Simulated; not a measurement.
Computed with an electronic-structure code (plane waves, PAW, 420 eV cutoff): PBEsol, scalar-relativistic, collinear spin, Γ-centred 8×8×8 mesh, 0.05 eV Gaussian smearing; PAW files: the program's generated set soft_2.

The calculation on XBr2, where X is one element, gave:

```yaml
Space_group: Fm-3m (No. 225)
Conventional_cell: a = 6.501 Å, b = 6.501 Å, c = 6.501 Å, α = 90.00°, β = 90.00°, γ = 90.00°
Volume: 22.89 Å³/atom
Band_gap: zero (metallic)
Density_of_states_at_the_Fermi_level: about 1 states/(eV·atom)
Magnetic_state: ferromagnetic (the only order tried)
Site_spin_moments: X 0.79; Br 0.31 μB
Spin_moment_of_the_cell: 1.50 μB
Formation_energy_from_the_elements_0_K_uncorrected: 0.17 eV/atom (unstable against the elements)
Bulk_modulus_Birch–Murnaghan: 60 GPa
Pressure_derivative_B0′: 5.9
```

Sites: X on 4a, Br on 8c.

Problem. Which element is X?
A. Ru
B. Pd
C. Rh
D. Cd

Solution. B. X is Pd, so the compound is PdBr2.

The start was a prototype's sites filled with these elements. The Crystallography Open Database lists the compound in space group C2/c, so this is a trial structure.

Site moments are of spin, integrated over atomic spheres. Compounds of this kind are often insulators, so the metal found may come from the functional, which lacks a U or exact exchange, or from the structure. Only parallel moments were tried, so the real magnetic order may be another.

Run times: 5 of the runs behind this (inputs of 3 atoms) took 2.3 to 5.3 s of wall time each (median 2.7 s), on 4 threads (processor not recorded). Launch command: `dft run input.yaml --threads 4 --pin off --max-ram 4096MiB --backend cpu --events-out ev --progress --plain --runs-dir out`. The program was a development build.
